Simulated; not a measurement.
Level of theory: DFT PBE, scalar-relativistic, plane waves, PAW. Cutoff 420 eV, Γ-centred meshes of about 0.25 Å⁻¹ or finer for metals and 0.3 Å⁻¹ for insulators (2π included), Gaussian smearing. Collinear spin where magnetic atoms keep a moment.

Temperature and zero-point effects are left out.

Compare these two cells of ZrVTe3, each relaxed at this level.

A. (ferromagnetic moments up to 2.3 μB) Space group Cmcm (No. 63), orthorhombic, a = 3.996 Å, b = 13.291 Å, c = 9.608 Å. Zr is surrounded by 6 Te at 2.96–3.06 Å and 2 Te at 3.24 Å; around V lie 6 Te at 2.70–2.82 Å; around Te on a site of symmetry m2m lie 2 V at 2.70 Å and 2 Zr at 2.96 Å; Te on a site of symmetry m has 2 V at 2.82 Å, 2 Zr at 3.06 Å and 1 Zr at 3.24 Å.

B. (ferromagnetic moments up to 0.2 μB) Space group P2_1/m (No. 11), monoclinic, a = 7.752 Å, b = 3.750 Å, c = 10.627 Å, β = 110.3°. Around Zr lie 6 Te at 2.87–3.01 Å, 1 V at 3.29 Å and 4 Zr at 3.70–3.75 Å; around V lie 5 Te at 2.64–2.80 Å, 2 V at 2.75 Å and 1 Zr at 3.29 Å; around Te on its first site lie 3 V at 2.64–2.71 Å and 1 Zr at 3.01 Å; around Te on its second site lie 3 Zr at 2.87–2.89 Å; around Te on its third site lie 2 V at 2.80 Å and 2 Zr at 2.94 Å.

Task: Which form is favoured at zero pressure, and by what margin per atom?

Result: B is lower, by 40 meV/atom. A has space group Cmcm (No. 63), 25.5 Å³/atom and no gap on its mesh; B has space group P2_1/m (No. 11), 29.0 Å³/atom and no gap. Counting Te atoms around V and Zr (those within 1.25 times the shortest such distance or 1.15 times the sum of covalent radii, 1.27 where that leaves under three), A has Zr 8, V 6 and B has Zr 6, V 5. Both come from trial cells of a structure search.

Weakly bound directions are ill-defined at this level, which has no dispersion term (P2_1/m), and this can change margins and order among such cells. These runs have no spin–orbit coupling, which can matter for Te. The magnetic state reached may not be the lowest. Cells relaxed within their symmetry can be saddle points. Some structure types and database cells were kept out of the candidates from the start, so a known form may be missing.

Timing: of two of the runs behind this (PBE cell relaxation; inputs of 10 atoms), the shorter took 19 min of wall time and the longer 29 min, on one thread of Arm Neoverse V1. Launch command: `dft run input.yaml --threads 1 --pin off --max-ram 2560MiB --backend cpu --events-out ev --progress --plain --runs-dir out`. The hosts were shared with other jobs. The program was a development build.
